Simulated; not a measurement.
**La3InN (antiperovskite): equation of state**

How stiff is La3InN (antiperovskite)? Energies and pressures are computed at volumes on both sides of the relaxed cell and fitted.

Computed with an electronic-structure code (DFT PBE, scalar-relativistic, plane waves, PAW, unless a step's input says otherwise).

2 further runs of the same task are left out: 2 that didn't finish.

## 1. Starting point

The structure is cubic, space group Pm-3m (No. 221). The conventional cell has a = 5.142 Å, b = 5.142 Å, c = 5.142 Å, α = 90.00°, β = 90.00°, γ = 90.00°. Around La (site symmetry 4/mmm) lie 2 N at 2.57 Å. Around In (site symmetry m-3m) lie 12 La at 3.64 Å. N (site symmetry m-3m) is surrounded by 6 La at 2.57 Å.

Coordinates:

```cif
data_structure
_symmetry_space_group_name_H-M 'P 1'
_symmetry_Int_Tables_number 1
_cell_length_a 5.1420
_cell_length_b 5.1420
_cell_length_c 5.1420
_cell_angle_alpha 90.000
_cell_angle_beta 90.000
_cell_angle_gamma 90.000
_cell_volume 135.95
loop_
_atom_site_label
_atom_site_type_symbol
_atom_site_fract_x
_atom_site_fract_y
_atom_site_fract_z
_atom_site_occupancy
La1 La 0.00000 0.50000 0.50000 1
La2 La 0.50000 0.00000 0.50000 1
La3 La 0.50000 0.50000 0.00000 1
In1 In 0.00000 0.00000 0.00000 1
N1 N 0.50000 0.50000 0.50000 1
```

An earlier run at PBE left this cell at 27.191 Å³/atom and 0.00 GPa (6×6×6 mesh).

Volume factors to run: 0.980, 1.020, 0.960, 1.040, 1.070, 1.100, 0.945.

## 2. Scaling the volume by 0.980

The input, input.yaml:

```yaml
crystal:
  lattice:
    - [5.1074580346, 0.0, 0.0]
    - [0.0, 5.1074580346, 0.0]
    - [0.0, 0.0, 5.1074580346]
  atoms:
    - { symbol: La, position: [0.0, 0.5, 0.5] }
    - { symbol: La, position: [0.5, 0.0, 0.5] }
    - { symbol: La, position: [0.5, 0.5, 0.0] }
    - { symbol: In, position: [0.0, 0.0, 0.0] }
    - { symbol: "N", position: [0.5, 0.5, 0.5] }
basis:
  ecutwfc: 420
  ecutrho_ratio: 4
kpoints:
  mp_grid: { grid: [6, 6, 6] }
hamiltonian:
  xc: pbe
scf:
  occupations: { method: gaussian, width: 0.05 }
output:
  forces: true
  stress: true
  eigenvalues: true
```

Run with:

```sh
$ dft run input.yaml --threads 4 --pin off --max-ram 8192MiB --backend cpu --events-out ev --progress --plain --runs-dir out
```

The runs that follow: At 1.020 of the relaxed volume; Scaling the volume by 0.960; Scaling the volume by 1.040; At 1.070 of the relaxed volume; At 1.100 of the relaxed volume; At 0.945 of the relaxed volume.

**Question.** What will these runs give? Wanted: V0; B0; B0′; scatter of the fit.

**Answer**, as computed:

```
          quantity           value
                V0  27.199 Å³/atom
                B0          65 GPa
               B0′             3.4
scatter of the fit  0.018 meV/atom
```

What this shows: The fitted minimum lies at 27.20 Å³/atom, and the bulk modulus is 65 GPa. One per cent of compression takes about 0.65 GPa. These are values at 0 K without zero-point motion. Spin polarisation wasn't allowed in this run.

Time and hardware: 8 of the runs behind this (PBE single point; inputs of 5 atoms) needed 2.3 to 18 s of wall time each (median 2.5 s), on 4 threads of Intel Xeon Platinum 8259CL (Skylake/Cascade Lake). The hosts were shared, and the program was a development build.
